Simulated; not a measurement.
# Zr2Zn2N: competing structures

The calculation used DFT PBE, scalar-relativistic, plane waves, PAW. All cells share a 420 eV cutoff and Γ-centred k meshes spaced at most about 0.3 Å⁻¹ (about 0.25 or finer for metals, 2π included). No spin polarisation.

Formation energies are uncorrected and refer to the elements' standard structures at the same level (N₂ as a molecule).

All energies are static (0 K, no zero-point motion). The comparison covers the computed candidates alone.

Invented guesses were relaxed alike, and ends that match in structure were merged. ΔE counts from the first row. Coordination counts Zn or Zr atoms around N (for each partner element, those within 1.25 times its shortest distance or 1.15 times the sum of covalent radii, where it is the nearest in units of that sum or under 1.3; a plus sign parts groups by distance over the sum of covalent radii). The ends were matched against large subsets of the Crystallography Open Database and the Materials Project, so a missing match doesn't prove that a structure is unreported.

```csv
#,reached from,type and space group,atoms,Å³/atom,coordination,ΔE (meV/atom),gap on mesh (eV),in databases
1,a cell proposed by chemical analogy,P-3m1 (No. 164),5,16.4,N 6,0,0.00,no match
2,a cell proposed by chemical analogy,R-3m (No. 166),5,16.4,N 6,75,0.00,no match
3,"Nd2InNi2 type (Pbam), changed on relaxing",Cmmm (No. 65),5,15.9,N 4+2,100,0.00,no match
4,a cell proposed by chemical analogy,P6_3/mmc (No. 194),10,17.4,N 6,115,0.00,no match
5,a cell proposed by chemical analogy,P4/mmm (No. 123),5,15.9,N 4+2,133,0.00,no match
6,a cell proposed by chemical analogy,P4mm (No. 99),5,15.8,N 5+1,145,0.00,no match
```

The lowest: Space group P-3m1 (No. 164), trigonal, a = 3.263 Å, c = 8.887 Å. Zr has 3 N at 2.26 Å, 3 Zn at 2.92 Å and 9 Zr at 3.14–3.26 Å; around Zn lie 3 Zn at 2.68 Å, 3 Zr at 2.92 Å and 6 Zn at 3.26 Å; around N lie 6 Zr at 2.26 Å. Its energy over the elements is −0.79 eV/atom. Whether it is stable depends on the other phases of the system, which aren't compared here. An observed structure of this formula, if there is one, may be missing.

```cif
data_structure
_symmetry_space_group_name_H-M 'P-3m1'
_symmetry_Int_Tables_number 164
_cell_length_a 3.2632
_cell_length_b 3.2632
_cell_length_c 8.8868
_cell_angle_alpha 90.000
_cell_angle_beta 90.000
_cell_angle_gamma 120.000
_cell_volume 81.95
loop_
_atom_site_label
_atom_site_type_symbol
_atom_site_symmetry_multiplicity
_atom_site_Wyckoff_symbol
_atom_site_fract_x
_atom_site_fract_y
_atom_site_fract_z
_atom_site_occupancy
Zr1 Zr 2 d 0.33333 0.66667 0.14124 1
Zn1 Zn 2 d 0.33333 0.66667 0.60708 1
N1 N 1 a 0.00000 0.00000 0.00000 1
```

The second: Space group R-3m (No. 166), trigonal, a = 3.214 Å, c = 27.444 Å. Zr has 3 N at 2.26 Å, 3 Zn at 2.94 Å and 9 Zr at 3.18–3.21 Å; around Zn lie 3 Zn at 2.73 Å, 3 Zr at 2.94 Å, 6 Zn at 3.21 Å and 1 N at 3.57 Å; around N lie 6 Zr at 2.26 Å, 6 N at 3.21 Å and 2 Zn at 3.57 Å. Counting Zn or Zr atoms around N, the first and the second both have N 6. Cells relaxed within their symmetry can be saddle points. Some structure types and database cells were kept out of the candidates from the start, so a known form may be missing.
